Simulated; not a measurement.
Cs₂P₃, a known structure type with other elements, at an estimated volume

```
Cs P
1.0
    -4.86921    0.00000    4.55053
     4.86921    0.00000    4.55053
     0.00000    7.38842    4.55053
Cs P
4 6
Direct
  0.71800 0.28200 0.00000
  0.28200 0.71800 0.00000
  0.75000 0.25000 0.50000
  0.25000 0.75000 0.50000
  0.13330 0.13330 0.14700
  0.28030 0.28030 0.85300
  0.86670 0.86670 0.85300
  0.71970 0.71970 0.14700
  0.85190 0.85190 0.29620
  0.14810 0.14810 0.70380
```

The numbers come from plane-wave PAW DFT: PBE, no spin polarisation, 420 eV, 4×4×4 Γ-centred k points, fermi-dirac occupations (width 0.1 eV). Nothing was relaxed.

Q: Which element gives electrons and which takes them?

A: Bader charges in e: Cs +0.70 to +0.73, P -0.48. In the mean Cs gives up most and P takes most.

Q: What does the stress say?

A: The pressure is 2.0 GPa (compression positive), so with the atoms held at these fractions the cell would first expand. The principal stresses 1.4, 1.6, 3.0 GPa differ, so its shape would change too.

Q: What is the band gap?

A: The gap is 0.72 eV, direct at the points sampled.

Q: What is the formation energy?

A: -0.47 eV an atom against the elements' usual phases (free molecules for gases, crystals otherwise, with no correction for O₂ or N₂), so it is bound against them; other compounds may still compete. Relaxing would lower it.

Q: Which atom feels the largest force, and which way?

A: The largest is on P7 (and as large on other atoms): 0.32 eV/Å, components (0.00, 0.08, 0.31). It makes 76° with the line to a nearest neighbour, P8 at 2.17 Å.

Q: What is the character of the valence top and the conduction bottom?

A: Within 0.7 eV of the edges, the states project mainly on P p (89 %) below the gap and on P p (66 %) above it.

Origin: a known structure type with other elements, at an estimated volume, so it need not be a known compound.

Time and hardware: the run behind this (10 atoms in its input) needed 2.3 min of wall time on one thread (processor not recorded). The program was a development build.
